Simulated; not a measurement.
The calculation used an electronic-structure code, DFT PBE, scalar-relativistic, plane waves, PAW. Settings: cutoff 420 eV, Γ-centred meshes spaced at most about 0.3 Å⁻¹, and about 0.25 Å⁻¹ or finer for metals (2π included), Gaussian smearing. No spin polarisation.

Temperature and zero-point effects are left out.

Problem. Which of these relaxed structures of LiBeS3 is the lowest in energy?
A.

```
CELL_PARAMETERS angstrom
4.61380 0.00000 0.00000
0.00000 4.61380 0.00000
0.00000 0.00000 4.20331
ATOMIC_POSITIONS crystal
Li 0.50000 0.50000 0.27711
Be 0.00000 0.00000 0.99562
S 0.00000 0.50000 0.09386
S 0.50000 0.00000 0.09386
S 0.00000 0.00000 0.50429
```

B.

```
CELL_PARAMETERS angstrom
3.59873 0.00000 0.00000
0.00000 3.59873 0.00000
0.00000 0.00000 7.47741
ATOMIC_POSITIONS crystal
Li 0.50000 0.50000 0.66661
Be 0.00000 0.00000 0.95800
S 0.50000 0.00000 0.14309
S 0.00000 0.50000 0.14309
S 0.00000 0.00000 0.69742
```

Solution. B. The other, A, lies 0.36 eV/atom higher. Forms: B P4mm; A P4mm. Counting S atoms around Be and Li (those within 1.25 times the shortest such distance or 1.15 times the sum of covalent radii; a plus sign parts nearer from farther groups): B has Li 4, Be 1+4; A has Li 4, Be 2+4. Both come from invented guesses.

Weakly bound directions are ill-defined at this level, which has no dispersion term (P4mm at 19.4 Å³/atom), and this can change margins and order among such cells. In P4mm at 19.4 Å³/atom, P4mm at 17.9 Å³/atom an odd number of electrons in the primitive cell allows no gap without spin; a larger cell or a magnetic state could open one. Cells relaxed within their symmetry can be saddle points. Some structure types and database cells were kept out of the candidates from the start, so a known form may be missing.
